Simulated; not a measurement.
Structure search for MgZn₅S₆

Theory: DFT PBE, scalar-relativistic, plane waves, PAW. Settings: cutoff 420 eV, Γ-centred meshes spaced at most about 0.3 Å⁻¹ (2π included), Gaussian smearing. No spin polarisation.

The zero of energy is the elements' standard structures at the same level; no fitted shifts are applied.

Temperature and zero-point effects are left out. Larger cells and other orderings weren't all tried, so the list isn't exhaustive. Kohn–Sham gaps at this level usually fall short of measured ones. The reference form of S is held partly by dispersion forces, which this level lacks.

Invented guesses were relaxed alike, and ends that match in structure were merged. ΔE counts from the first row. Coordination counts S atoms around Mg and Zn (those within 1.25 times the shortest such distance or 1.15 times the sum of covalent radii, 1.27 where that leaves under three). The ends were matched against large subsets of the Crystallography Open Database and the Materials Project, so a missing match doesn't prove that a structure is unreported.

```tsv
#	reached from	type and space group	atoms	Å³/atom	coordination	ΔE (meV/atom)	gap on mesh (eV)	in databases
1	Mg and Zn ordered on wurtzite sites	P31m (No. 157)	12	20.7	Mg 4, Zn 4	0	2.25	no match
2	Zn/Mg ordered on a cell of ZnS	P3m1 (No. 156)	12	20.6	Mg 4, Zn 4	1	2.11	no match
3	Mg and Zn ordered on rock salt sites	P-3m1 (No. 164)	12	16.8	Mg 6, Zn 6	264	0.05	no match
```

The first two are tied within the noise. The first: Space group P31m (No. 157), trigonal, a = 6.719 Å, c = 6.341 Å. Mg is surrounded by 4 S at 2.45–2.47 Å; Zn on a site of symmetry m has 4 S at 2.36–2.37 Å; Zn on a site of symmetry 3 is surrounded by 4 S at 2.35–2.37 Å; S on a site of symmetry m is surrounded by 3 Zn at 2.35–2.36 Å and 1 Mg at 2.45 Å; S on a site of symmetry 3 is surrounded by 4 Zn at 2.37 Å; 1 more site not described. Its energy over the elements is −0.918 eV/atom. A negative formation energy is needed for stability but isn't enough: competing phases decide. An observed structure of this formula, if there is one, may be missing.

```cif
data_structure
_symmetry_space_group_name_H-M 'P 1'
_symmetry_Int_Tables_number 1
_cell_length_a 6.7194
_cell_length_b 6.7194
_cell_length_c 6.3414
_cell_angle_alpha 90.000
_cell_angle_beta 90.000
_cell_angle_gamma 120.000
_cell_volume 247.96
loop_
_atom_site_label
_atom_site_type_symbol
_atom_site_fract_x
_atom_site_fract_y
_atom_site_fract_z
_atom_site_occupancy
Mg1 Mg 0.00000 0.00000 0.50389 1
Zn1 Zn 0.33680 0.33680 0.00522 1
Zn2 Zn 0.00000 0.66320 0.00522 1
Zn3 Zn 0.66320 0.00000 0.00522 1
Zn4 Zn 0.66667 0.33333 0.50478 1
Zn5 Zn 0.33333 0.66667 0.50478 1
S1 S 0.34431 0.34431 0.37728 1
S2 S 0.00000 0.65569 0.37728 1
S3 S 0.65569 0.00000 0.37728 1
S4 S 0.66667 0.33333 0.87816 1
S5 S 0.33333 0.66667 0.87816 1
S6 S 0.00000 0.00000 0.89271 1
```

The second: Space group P3m1 (No. 156), trigonal, a = 3.877 Å, c = 19.032 Å. Mg has 4 S at 2.41–2.47 Å; Zn on its first site is surrounded by 4 S at 2.36–2.37 Å; Zn on its second site has 4 S at 2.36–2.37 Å; around S on its first site lie 1 Zn at 2.36 Å and 3 Mg at 2.41 Å; 8 more sites not described. Counting S atoms around Mg and Zn, the first and the second both have Mg 4, Zn 4. Shaken at random and relaxed again, row 1 came back. Shaken at random and relaxed again, row 2 came back. Cells without such a test can be saddle points.
